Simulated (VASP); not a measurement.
# OC3H6 in VASP: settings compared

Aim: see how the results for OC3H6 move with the level of theory and the settings. Levels: PBE+D3(BJ), PBE. Tasks: relaxation of the atoms, single point.

Program: VASP 6.6.1. These are calculated values, not measurements. Logs are shortened: lines on timing, memory, paths and dates and some standing lists are left out, and cuts for length are marked.

## 1. The structure

The cell holds a molecule in a box, 10 atoms: a = 14.629 Å, b = 15.129 Å, c = 15.629 Å, α = 90.00°, β = 90.00°, γ = 90.00°.

## 2. Relaxation of the atoms, PBE+D3(BJ)

The input, INCAR:

```
SYSTEM = H6C3O
PREC = Accurate
ENCUT = 400
EDIFF = 1E-6
ISMEAR = 0
SIGMA = 0.01
LREAL = .FALSE.
LASPH = .TRUE.
NELM = 60
ALGO = Normal
ISIF = 2
LWAVE = .FALSE.
LCHARG = .FALSE.
GGA = PE
IVDW = 12
IBRION = 2
NSW = 120
EDIFFG = -0.03
ISYM = 0
```

The input, KPOINTS:

```
regular mesh
0
G
  1 1 1
  0 0 0
```

The input, POSCAR:

```
H6C3O
1.0
   14.6286110766      0.0000000000      0.0000000000
    0.0000000000     15.1286110766      0.0000000000
    0.0000000000      0.0000000000     15.6286110766
O C H
1 3 6
Selective dynamics
Direct
    0.6154203025      0.5055691029      0.4497743244  F F F
    0.5408331924      0.5041066619      0.4822331464  T T T
    0.5009350552      0.4221163864      0.5226038592  T T T
    0.4793457491      0.5841073420      0.4859774203  T T T
    0.4373484791      0.4046725706      0.4907182168  T T T
    0.4857960746      0.4346126716      0.5896640379  T T T
    0.5488121715      0.3674524309      0.5175611563  T T T
    0.5124055651      0.6403532978      0.4557839260  T T T
    0.4152640632      0.5700507812      0.4534002140  T T T
    0.4638393474      0.6000087154      0.5522836987  T T T
```

Potentials or basis: VASP PAW PBE potentials, release 64 (O, C, H).

On the command line:

```
> cat potpaw_PBE.64/O/POTCAR potpaw_PBE.64/C/POTCAR potpaw_PBE.64/H/POTCAR > POTCAR
> mpirun -np 1 vasp_gam > vasp.out
```

OUTCAR:

```text
SYSTEM = H6C3O
   PREC = Accurate
   ENCUT = 400
   EDIFF = 1E-6
   ISMEAR = 0
   LREAL = .FALSE.
   LASPH = .TRUE.
   NELM = 60
   ISIF = 2
   GGA = PE
   IVDW = 12
   IBRION = 2
   NSW = 120
   EDIFFG = -0.03
   ISYM = 0
 IVDW          = 12

 ion  position               nearest neighbor table
   1  0.615  0.506  0.450-   2 1.20
   2  0.541  0.504  0.482-   1 1.20   4 1.51   3 1.51
   3  0.501  0.422  0.523-   7 1.09   6 1.09   5 1.09   2 1.51
   4  0.479  0.584  0.486-   8 1.09  10 1.09   9 1.09   2 1.51
   5  0.437  0.405  0.491-   3 1.09
   6  0.486  0.435  0.590-   3 1.09
   7  0.549  0.367  0.518-   3 1.09
   8  0.512  0.640  0.456-   4 1.09
   9  0.415  0.570  0.453-   4 1.09
  10  0.464  0.600  0.552-   4 1.09

IMPORTANT INFORMATION: All symmetrisations will be switched off!
NOSYMM: (Re-)initialisation of all symmetry stuff for point group C_1.

----------------------------------------------------------------------------------------

                                     Primitive cell

  volume of cell :    3458.7768

  direct lattice vectors                    reciprocal lattice vectors
    14.628611077  0.000000000  0.000000000     0.068359190  0.000000000  0.000000000
     0.000000000 15.128611077  0.000000000     0.000000000  0.066099921  0.000000000
     0.000000000  0.000000000 15.628611077     0.000000000  0.000000000  0.063985212

  length of vectors
    14.628611077 15.128611077 15.628611077     0.068359190  0.066099921  0.063985212

  position of ions in fractional coordinates (direct lattice)
     0.615420302  0.505569103  0.449774324
     0.540833192  0.504106662  0.482233146
     0.500935055  0.422116386  0.522603859
     0.479345749  0.584107342  0.485977420
     0.437348479  0.404672571  0.490718217
     0.485796075  0.434612672  0.589664038
     0.548812172  0.367452431  0.517561156
     0.512405565  0.640353298  0.455783926
     0.415264063  0.570050781  0.453400214
     0.463839347  0.600008715  0.552283699

  ion indices of the primitive-cell ions
   primitive index   ion index
                 1           1
                 2           2
                 3           3
                 4           4
                 5           5
                 6           6
                 7           7
                 8           8
                 9           9
                10          10

----------------------------------------------------------------------------------------

 KPOINTS: regular mesh

Automatic generation of k-mesh.
 Grid dimensions read from file:
 generate k-points for:    1    1    1

 Generating k-lattice:

  Cartesian coordinates                     Fractional coordinates (reciprocal lattice)
     0.068359190  0.000000000  0.000000000     1.000000000  0.000000000  0.000000000
     0.000000000  0.066099921  0.000000000     0.000000000  1.000000000  0.000000000
     0.000000000  0.000000000  0.063985212     0.000000000  0.000000000  1.000000000

  Length of vectors
     0.068359190  0.066099921  0.063985212

  Shift w.r.t. Gamma in fractional coordinates (k-lattice)
     0.000000000  0.000000000  0.000000000

 Subroutine IBZKPT returns following result:
 ===========================================

 Found      1 irreducible k-points:

 Following reciprocal coordinates:
            Coordinates               Weight
  0.000000  0.000000  0.000000      1.000000
   k-points           NKPTS =      1   k-points in BZ     NKDIM =      1   number of bands    NBANDS=     18
   number of dos      NEDOS =    301   number of ions     NIONS =     10
   total plane-waves  NPLWV = ******
   dimension x,y,z NGX =    96 NGY =  100 NGZ =  108
   dimension x,y,z NGXF=   192 NGYF=  200 NGZF=  216
   ions per type =               1   3   6
   NGX,Y,Z   is equivalent  to a cutoff of  10.91, 10.99, 11.49 a.u.
   NGXF,Y,Z  is equivalent  to a cutoff of  21.82, 21.98, 22.98 a.u.
 SYSTEM =  H6C3O
   PREC   = accura    normal or accurate (medium, high low for compatibility)
   ISTART =      0    job   : 0-new  1-cont  2-samecut
   ICHARG =      2    charge: 1-file 2-atom 10-const
   ISPIN  =      1    spin polarized calculation?
   LNONCOLLINEAR =      F non collinear calculations
   LSORBIT =      F    spin-orbit coupling
   LASPH  =      T    aspherical Exc in radial PAW
   ENCUT  =  400.0 eV  29.40 Ry    5.42 a.u.  23.86 24.67 25.49*2*pi/ulx,y,z
   NELM   =     60;   NELMIN=  2; NELMDL= -5     # of ELM steps
   EDIFF  = 0.1E-05   stopping-criterion for ELM
   LREAL  =      F    real-space projection
   EDIFFG = -.3E-01   stopping-criterion for IOM
   NSW    =    120    number of steps for IOM
   IBRION =      2    ionic relax: 0-MD 1-quasi-New 2-CG
   NFREE  =      1    steps in history (QN), initial steepest desc. (CG)
   ISIF   =      2    stress and relaxation
   ISYM   =      0    0-nonsym 1-usesym 2-fastsym
   POTIM  = 0.5000    time-step for ionic-motion
   TEBEG  =    0.0;   TEEND  =   0.0 temperature during run
   PSTRESS=    0.0 pullay stress
   NELECT =      24.0000    total number of electrons
   NUPDOWN=      -1.0000    fix difference up-down
   EMIN   =  10.00;   EMAX   =-10.00  energy-range for DOS
   EFERMI =   0.00;   METHOD = LEGACY
   ISMEAR =     0;   SIGMA  =   0.01  broadening in eV -4-tet -1-fermi 0-gaus
   EFERMI_NEDOS =   21; number of points for ismear=-14 and -15
   IALGO  =     38    algorithm
   IMIX   =      4    mixing-type and parameters
     AMIX     =   0.40;   BMIX     =  1.00
     AMIX_MAG =   1.60;   BMIX_MAG =  1.00
  volume/ion in A,a.u.               =     345.88      2334.10
  Fermi-wavevector in a.u.,A,eV,Ry     =   0.312251  0.590070  1.326581  0.097501
  Thomas-Fermi vector in A             =   1.191533
   LORBIT       =      0    0 simple, 1 ext, 2 COOP (PROOUT), +10 PAW based schemes
   GGA     = PE    functional components
   LHFCALC =     F    Hartree Fock is set to
   AEXX    =    0.0000 exact exchange contribution
   IVDW    =    12    specifies the selected vdW correction
   LEPSILON=     F    determine dielectric tensor
   LRPA    =     F    only Hartree local field effects (RPA)
 conjugate gradient relaxation of ions
 non-spin polarized calculation
 Gauss-broadening in eV      SIGMA  =   0.01
  energy-cutoff  :      400.00
  volume of cell :     3458.78
 maximum number of plane-waves:     31413
 NGX is ok and might be reduce to    96
   NGX = 47   NGY = 49   NGZ = 51

--------------------------------------- Ionic step        1  -------------------------------------------

 number of electron      23.9999993 magnetization

 Free energy of the ion-electron system (eV)
  ---------------------------------------------------
  ext. energy  EPLUGINS =         0.00000000
  ---------------------------------------------------
  free energy    TOTEN  =       -55.93900522 eV

  energy without entropy =      -55.93900522  energy(sigma->0) =      -55.93900522

------------------------ aborting loop because EDIFF is reached ----------------------------------------

 Edisp (eV)   -0.16283

 E8    (eV) :    -0.0456

  FORCE on cell =-STRESS in cart. coord.  units (eV):
  Direction    XX          YY          ZZ          XY          YZ          ZX
  --------------------------------------------------------------------------------------
  -------------------------------------------------------------------------------------
  Total       1.53476    -0.17986     0.07798     0.01753    -0.05436    -0.87193
  in kB       0.71093    -0.08331     0.03612     0.00812    -0.02518    -0.40390
  external pressure =        0.22 kB  Pullay stress =        0.00 kB
[... 121 lines left out ...]
  FREE ENERGIE OF THE ION-ELECTRON SYSTEM (eV)
  ---------------------------------------------------
  free  energy   TOTEN  =       -56.1263193976 eV

  energy  without entropy=      -56.1263193976  energy(sigma->0) =      -56.12631940

[... ionic steps 4 to 10 ...]

--------------------------------------- Ionic step       11  -------------------------------------------

 number of electron      24.0000002 magnetization

------------------------ aborting loop because EDIFF is reached ----------------------------------------

 Edisp (eV)   -0.16159

 E8    (eV) :    -0.0453
[... 85 lines left out ...]
  energy  without entropy=      -56.1436574818  energy(sigma->0) =      -56.14365748

--------------------------------------- Ionic step       13  -------------------------------------------

 number of electron      24.0000002 magnetization

 Free energy of the ion-electron system (eV)
  ---------------------------------------------------
  ext. energy  EPLUGINS =         0.00000000
  ---------------------------------------------------
  free energy    TOTEN  =       -55.98218569 eV

  energy without entropy =      -55.98218569  energy(sigma->0) =      -55.98218569

 E-fermi :  -5.5154     XC(G=0):  -0.4180

 val. band max:       -5.5756147655   @ k =   0.0000   0.0000   0.0000
 cond. band min:      -1.6452884297   @ k =   0.0000   0.0000   0.0000
 fundamental gap:      3.9303263358
 Fermi energy:        -5.5154477298

 k-point     1 :       0.0000    0.0000    0.0000
  band No.  band energies     occupation
      1     -25.8571      2.00000
      2     -19.0514      2.00000
      3     -17.4824      2.00000
      4     -12.9814      2.00000
      5     -11.2547      2.00000
      6     -11.1437      2.00000
[... 10 lines left out ...]
     17       0.3415      0.00000
     18       0.4524      0.00000
[... 39 lines left out ...]
  FREE ENERGIE OF THE ION-ELECTRON SYSTEM (eV)
  ---------------------------------------------------
  free  energy   TOTEN  =       -56.1437709442 eV

  energy  without entropy=      -56.1437709442  energy(sigma->0) =      -56.14377094

 reached required accuracy - stopping structural energy minimisation
```

Wall time 11 min (1 thread of AMD EPYC 9R45 (Zen 5), shared host); peak memory 2 GiB.

What came out:

| Property | Result |
| --- | --- |
| Free energy | -56.1438 eV |
| Energy gained by relaxing | 4.2 meV/atom |
| Ionic steps | 13 |
| Gap between the frontier levels | 3.93 eV |
| Dispersion energy per atom | -0.016 eV |

The path:
| step | energy change (eV) | largest force (eV/Å) | pressure (GPa) |
| --- | --- | --- | --- |
| 1 | 0.0000 | 1.7491 | 0.02 |
| 2 | 0.1695 | 4.9944 | -0.09 |
| 3 | -0.0245 | 0.3374 | -0.01 |
| 4 | -0.0348 | 0.4432 | -0.05 |
| 5 | -0.0348 | 0.4436 | -0.05 |
| 6 | -0.0370 | 0.1892 | -0.06 |
| 7 | -0.0372 | 0.1871 | -0.06 |
| 8 | -0.0394 | 0.0818 | -0.06 |
| 9 | -0.0405 | 0.1921 | -0.06 |
| 10 | -0.0414 | 0.1005 | -0.06 |
| 11 | -0.0418 | 0.0351 | -0.06 |
| 12 | -0.0418 | 0.0320 | -0.06 |
| 13 | -0.0419 | 0.0265 | -0.06 |

Final structure:
```
CELL_PARAMETERS angstrom
14.62861 0.00000 0.00000
0.00000 15.12861 0.00000
0.00000 0.00000 15.62861
ATOMIC_POSITIONS crystal
O 0.61542 0.50557 0.44977
C 0.53944 0.50408 0.48284
C 0.50074 0.42108 0.52298
C 0.47888 0.58513 0.48589
H 0.43582 0.40320 0.49174
H 0.48430 0.43316 0.59076
H 0.54954 0.36647 0.51753
H 0.51287 0.64136 0.45530
H 0.41335 0.57144 0.45378
H 0.46196 0.60142 0.55273
```

Caveat: the cutoff is under 1.25 times the usual one of these potentials, so pressure, stress and relaxed cells hold a basis-set (Pulay) error; the standard files for N, O and F lose accuracy on very short bonds. Expect the measured gap to be larger: semilocal functionals such as PBE lack the derivative discontinuity.

[end of part 1 of 2]
